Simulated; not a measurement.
A relaxation of cell and atoms of MgSe in the zincblende structure with the program, at the level PBEsol. The starting cell comes from a relaxation with PBE.

Input (YAML):
```yaml
crystal:
  lattice:
    - [0.0, 2.9975708777, 2.9975708777]
    - [2.9975708777, 0.0, 2.9975708777]
    - [2.9975708777, 2.9975708777, 0.0]
  atoms:
    - { symbol: Mg, position: [0.0, 0.0, 0.0] }
    - { symbol: Se, position: [0.25, 0.25, 0.25] }
kpoints:
  mp_grid: { grid: [6, 6, 6] }
hamiltonian:
  xc: pbesol
scf:
  occupations: { method: fermi_dirac, width: 0.02 }
relax:
  f_tol: 0.005
  cell: {}
```

Command: `dft run input.yaml --threads 2 --pin off --max-ram 2211MiB --backend cpu --events-out ev --progress --plain --runs-dir out`. Wall time 3.4 s on 2 threads of Intel(R) Xeon(R) Platinum 8375C CPU @ 2.90GHz (Ice Lake) (shared host); peak host memory 0.37 GiB.

What the program printed (shortened):
```
Pseudopotential: Mg, paw, valence charge 10, recommended cutoff 420 eV (normal)
Pseudopotential: Se, paw, valence charge 16, recommended cutoff 420 eV (normal)
Functional definition: PBEsol
Crystal: 2 atoms, lattice volume = 53.869 Å³
Basis set: ecut = 420 eV, 1067 PW (Γ)
Bands: 17, of which v1, the nominal top of the filled ones, is band 13 counted from 1 (12 counted from 0)
Symmetry: 24 space group operations
Space group: F-43m (ITA 216)
k-points: 16 of 216 (time reversal used)
preconditioner: auto → none  [insulator: Δε(μ)=2.382 eV  σ=0.020 eV  ℏωp=14.3 eV]
relax step 1: F+E_penalty+E_count = -7338.67616924 eV  P = -1.303 GPa  Ω = 53.869 Å³
relax step 2: F+E_penalty+E_count = -7338.68266709 eV  P = -0.070 GPa  Ω = 52.401 Å³
relax step 3: F+E_penalty+E_count = -7338.68268802 eV  P = +0.003 GPa  Ω = 52.320 Å³
relax step 4: F+E_penalty+E_count = -7338.68260415 eV  P = +0.003 GPa  Ω = 52.320 Å³  (SCF on a basis re-selected at this cell)
SCF converged after 5 iterations
Free energy (F): -7338.682604 eV
Fermi energy:    5.389510 eV
--- Per-component energies (eV) ---
  E_band       = -773.109384
  E_kinetic    = 195.726966
  E_local      = -4405.149852
  E_nonlocal   = -497.534303
  E_hartree    = 1938.948269
  E_xc         = -132.709129
  E_vxc        = -136.224257
  E_paw        = -2148.493027
  E_vpaw       = 192.176133
  E_ewald      = -2290.538262
  E_core_change = 1.067313
--- Stress (GPa, compression-positive) ---
        0.003345       0.000000       0.000000
        0.000000       0.003345       0.000000
        0.000000       0.000000       0.003345
  P = ⅓ Tr σ = 0.0033 GPa (0.033 kbar)
--- Relaxed structure (3 steps of the walk, 3 accepted, 1 SCFs on fresh bases) ---
  F+E_penalty+E_count = -7338.68260415 eV
  cell:  # Å, volume = 52.3205 Å³
    - [0.000000, 2.968570, 2.968570]
    - [2.968570, 0.000000, 2.968570]
    - [2.968570, 2.968570, 0.000000]
  atoms:
    - { symbol: Mg, position: [0.000000, 0.000000, 0.000000] }
    - { symbol: Se, position: [0.250000, 0.250000, 0.250000] }
```

The walk took 3 steps and changed the volume by -2.9 %. The last SCF, on a fresh basis, lies 3.2 meV an atom below the first. Final cell: it is cubic, F-43m (No. 216); conventional cell a = 5.937 Å, 26.16 Å³ an atom. Mg is surrounded by 4 Se at 2.57 Å; Se is surrounded by 4 Mg at 2.57 Å.

The cell comes from a prototype generator: it can be a known phase or a hypothetical one. Spin polarisation is off.
